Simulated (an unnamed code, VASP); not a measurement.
## One calculation of RbCl, two programs

The input INCAR:

```
SYSTEM = RbCl
  PREC = Accurate
  ENCUT = 520
  EDIFF = 1E-6
  ISMEAR = 0
  SIGMA = 0.02
  LREAL = .False.
  LASPH = .True.
  NELM = 60
  ALGO = Normal
  ISIF = 2
  LWAVE = .False.
  LCHARG = .False.
  GGA = PE
  NBANDS = 15
```

The input KPOINTS:

```
regular mesh
0
Gamma
  6 6 6
  0 0 0
```

POSCAR

```
RbCl
1.0
    4.0029260536      0.0000000000      0.0000000000
    0.0000000000      4.0029260536      0.0000000000
    0.0000000000      0.0000000000      4.0029260536
Rb Cl
1 1
Direct
    0.5000000000      0.5000000000      0.5000000000
    0.0000000000      0.0000000000      0.0000000000
```

Input for the unnamed code:

```yaml
crystal:
  lattice:
    - [4.0029260536, 0.0, 0.0]
    - [0.0, 4.0029260536, 0.0]
    - [0.0, 0.0, 4.0029260536]
  atoms:
    - { symbol: Rb, position: [0.5, 0.5, 0.5] }
    - { symbol: Cl, position: [0.0, 0.0, 0.0] }
basis:
  ecutwfc: 420
kpoints:
  mp_grid: { grid: [6, 6, 6] }
  band_path:
    path:
      - [[0.0, 0.0, 0.0], [0.0, 0.5, 0.0], [0.5, 0.5, 0.0], [0.0, 0.0, 0.0], [0.5, 0.5, 0.5], [0.0, 0.5, 0.0]]
      - [[0.5, 0.5, 0.5], [0.5, 0.5, 0.0]]
    npoints: 14
hamiltonian:
  xc: pbe
scf:
  occupations: { method: gaussian, width: 0.02 }
  n_extra_bands: 6
output:
  forces: true
  stress: true
  eigenvalues: true
  populations: true
  dos: { projected: true, de: 0.02, nscf_kmesh: { grid: [9, 9, 9] } }
  bader: true
  write_density: true
  write_potential: true
  elf: true
  volumetric_format: npy
```

The cell was built by a generator and needn't be a form met in nature.

Alike in both runs: task single point; functional PBE; k mesh 6 × 6 × 6; occupations gaussian, width 0.02 eV; no spin polarisation.

|  | VASP | unnamed code |
| --- | --- | --- |
| version | VASP 6.6.1 | unnamed code |
| potentials or method | VASP PAW PBE potentials, release 64 (Rb_sv, Cl) | scalar-relativistic, plane waves, PAW |
| plane-wave cutoff (eV) | 520 | 420 |
| valence electrons in the cell | 16 | 16 |

```csv
,VASP,unnamed code,unnamed code less VASP
gap on the k mesh at the Fermi level (eV),4.75,4.75,+0.001
least direct gap on the mesh (eV),4.85,4.85,0.000
pressure (GPa),0.0,0.0,0.00
```

A k mesh can miss the band edges.

Time and hardware:

|  | unnamed code | VASP |
| --- | --- | --- |
| wall time | 11 s | not given |
| run on | 1 thread | 1 core |
| processor | Arm Neoverse V2 | Intel Xeon Platinum 8488C (Sapphire Rapids) |
| launch command | `dft run input.yaml --threads 1 --pin off --max-ram 2048MiB --backend cpu --events-out ev --progress --plain --runs-dir out` | `mpirun -np 1 vasp_std > vasp.out` |

Each run was timed once on a shared host, so it is rough. A run may also have computed things that aren't shown. The unnamed code was a development build.
